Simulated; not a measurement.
An input:

```yaml
crystal:
  lattice:
    - [2.4824367571, 0.0, 0.0]
    - [-1.2412183786, 2.1498532949, 0.0]
    - [0.0, 0.0, 4.0826416205]
  atoms:
    - { symbol: Ni, position: [0.3333333333, 0.6666666667, 0.25] }
    - { symbol: Ni, position: [0.6666666667, 0.3333333333, 0.75] }
hamiltonian:
  xc: pbe
  pseudopotentials:
    kind: paw_fr
    paw:
      Ni: "pseudopotentials/Ni.paw"
basis:
  ecutwfc: 420
  fft_grid_basis: typed
kpoints:
  mp_grid: { grid: [14, 14, 8], shift: [0, 0, 0] }
magnetization:
  noncollinear: true
  spin_orbit: true
scf:
  occupations: { method: fermi_dirac, width: 0.1 }
```

Terminal output

```
Engine: dft, x86_64-unknown-linux-gnu
Pseudopotentials: kind: paw_fr
Pseudopotential: Ni, paw_fr, valence charge 18, recommended cutoff 420 eV (normal) 
Functional definition: PBE
  parameter kappa = 0.804
  parameter beta = 0.06672455060314922
  exchange = pbe_x(kappa = kappa, mu = beta*pi^2/3)
  correlation = pbe_c(beta = beta)
non-collinear run that drives no moment, with spin-orbit: no starting moment large enough to seed its density (crystal.atoms[].spin), no starting occupations that ask for one, no magnetisation constraint and no magnetic field, so the semilocal B_xc is pinned to zero
Crystal: 2 atoms, lattice volume = 21.789 Å³
Basis set: ecut = 420 eV, 391 PW (Γ)
Bands: 44, of which v1, the nominal top of the filled ones, is band 36 counted from 1 (35 counted from 0)
Symmetry: 24 space group operations + 24 with time reversal
Magnetic group: BNS 194.264 (UNI 1494), of the structure as read, at distance tolerance 2.8e-5 Å
k-points: 120 of 1568
Projection manifold: j_resolved (fully-relativistic pseudo-atomic orbitals)
Non-local potential: Ni, projectors of the file, l = 0: 3, l = 1: 4, l = 2: 6, l = 3: 2
PAW form: soft (Blöchl's): semilocal exchange-correlation on the pseudo side does not see the compensation charge
PAW one-centre angular grid: Ni, 590 points (default); XC on 64 Gauss nodes
Initial density: superposition of atomic densities (chi_scale 0.1, normalization cell)
Initial wavefunctions: pseudopotential atomic-orbital guess
Functional: x = pbe(κ = 0.804, μ = 0.2195149727645171), c = pbe(β = 0.06672455060314922)
SCF iter   1: F=—  HF=-11680.017100 eV  |F-HF|=—  |Δ(HF+E_count)|=         —  Δρ=3.87e-2  dr2=1.58e-1  dr2_m=0.00e0 (ungated)  ethr=3.10e-3  |M|=0.00e0 ∫|m|=0.00e0 μB  |m|>n=0.0e0 m-floor=0.0e0 τ_xc=0.0e0  β_m=0.30  ⟨swp⟩=7.6  Hψ=12799  notcnv=0  defer=34
SCF iter   2: F=—  HF=-11680.013152 eV  |F-HF|=—  |Δ(HF+E_count)|=   3.95e-3  Δρ=1.57e-2  dr2=2.67e-2  dr2_m=0.00e0 (ungated)  ethr=4.40e-4  |M|=0.00e0 ∫|m|=0.00e0 μB  |m|>n=0.0e0 m-floor=0.0e0 τ_xc=0.0e0  β_m=0.44  ⟨swp⟩=3.0  Hψ=5208  notcnv=0  defer=142
SCF iter   3: F=—  HF=-11680.013003 eV  |F-HF|=—  |Δ(HF+E_count)|=   1.50e-4  Δρ=1.82e-2  dr2=4.06e-2  dr2_m=0.00e0 (ungated)  ethr=7.41e-5  |M|=0.00e0 ∫|m|=0.00e0 μB  |m|>n=0.0e0 m-floor=0.0e0 τ_xc=0.0e0  β_m=0.45  ⟨swp⟩=2.2  Hψ=4094  notcnv=0  defer=142
SCF iter   4: F=—  HF=-11680.004862 eV  |F-HF|=—  |Δ(HF+E_count)|=   8.14e-3  Δρ=2.28e-3  dr2=2.68e-4  dr2_m=0.00e0 (ungated)  ethr=7.41e-5  |M|=0.00e0 ∫|m|=0.00e0 μB  |m|>n=0.0e0 m-floor=0.0e0 τ_xc=0.0e0  β_m=0.54  ⟨swp⟩=2.0  Hψ=4084  notcnv=0  defer=142
SCF iter   5: F=—  HF=-11680.005677 eV  |F-HF|=—  |Δ(HF+E_count)|=   8.15e-4  Δρ=1.88e-3  dr2=3.77e-4  dr2_m=0.00e0 (ungated)  ethr=7.44e-7  |M|=0.00e0 ∫|m|=0.00e0 μB  |m|>n=0.0e0 m-floor=0.0e0 τ_xc=0.0e0  β_m=0.54  ⟨swp⟩=2.0  Hψ=4825  notcnv=0  defer=142
SCF iter   6: F=—  HF=-11680.005723 eV  |F-HF|=—  |Δ(HF+E_count)|=   4.62e-5  Δρ=5.46e-4  dr2=3.55e-5  dr2_m=0.00e0 (ungated)  ethr=7.44e-7  |M|=0.00e0 ∫|m|=0.00e0 μB  |m|>n=0.0e0 m-floor=0.0e0 τ_xc=0.0e0  β_m=0.71  ⟨swp⟩=2.0  Hψ=3714  notcnv=0  defer=142
SCF iter   7: F=—  HF=-11680.005713 eV  |F-HF|=—  |Δ(HF+E_count)|=   1.03e-5  Δρ=6.02e-5  dr2=4.02e-7  dr2_m=0.00e0 (ungated)  ethr=9.86e-8  |M|=0.00e0 ∫|m|=0.00e0 μB  |m|>n=0.0e0 m-floor=0.0e0 τ_xc=0.0e0  β_m=0.73  ⟨swp⟩=2.0  Hψ=3695  notcnv=0  defer=142
SCF iter   8: F=-11680.005713 eV  HF=-11680.005713 eV  |F-HF|=6.22e-9  |Δ(HF+E_count)|=   1.10e-8  Δρ=8.13e-6  dr2=6.78e-9  dr2_m=0.00e0 (ungated)  ethr=2.78e-10  |M|=0.00e0 ∫|m|=0.00e0 μB  |m|>n=0.0e0 m-floor=0.0e0 τ_xc=0.0e0  ⟨swp⟩=3.0  Hψ=6617  notcnv=0
SCF 1 converged in 8 iterations: F = -11680.005713 eV  dr2 = 6.78e-9
SCF converged after 8 iterations
Magnetization: |M| = 0.0000 μB,  M = (+0.0000, +0.0000, +0.0000) μB
Absolute magnetization: 0.0000 μB (∫|m|)
  site 0: m = (+0.0000, +0.0000, +0.0000) μB, |m| = 0.0000 μB  (R = 1.02 Å)
  site 1: m = (+0.0000, +0.0000, +0.0000) μB, |m| = 0.0000 μB  (R = 1.02 Å)
Free energy (F): -11680.005713 eV
Harris-Foulkes:  -11680.005713 eV  (|F-HF|=6.22e-9)
Internal energy: -11679.817492 eV  (E = F + TS)
E sigma→0 (E₀):  -11679.911602 eV
Entropy (-TS):   -0.188221 eV (-94.110 meV/atom)
Fermi energy:    18.007203 eV
--- Per-component energies (eV) ---
  E_band       = -567.924104
  E_kinetic    = 564.646249
  E_local      = -6881.587919  (includes V_loc(G=0)·N_el)
  E_nonlocal   = 1271.578488
  E_hartree    = 2873.647399
  E_xc         = -169.514212
  E_vxc        = -218.585562  (∫ρ·V_xc dr)
  E_paw        = -3260.251602  (= ΣΔE_a)
  E_vpaw       = -1051.262541  (= ΣTr[D̂ρ^β])
  E_aug_tail   = 0.001026  (compensation charges beyond the density's cutoff)
  E_ewald      = -6078.336920
  E_smearing   = -0.188221  (= −TS)
  E_closure    = 0.000000  (closes the sum)
  Σ components = -11680.005713   (vs F -11680.005713, Δ=0.00e0)
```

Launched by

```sh
dft run input.yaml --threads 1 --pin off --max-ram 3584MiB --backend cpu --events-out ev --progress --plain --runs-dir out
```

On 1 thread of Intel(R) Xeon(R) Platinum 8259CL CPU @ 2.50GHz (Skylake/Cascade Lake) (shared host) this took about 22 s of wall time and 20 s of CPU time.
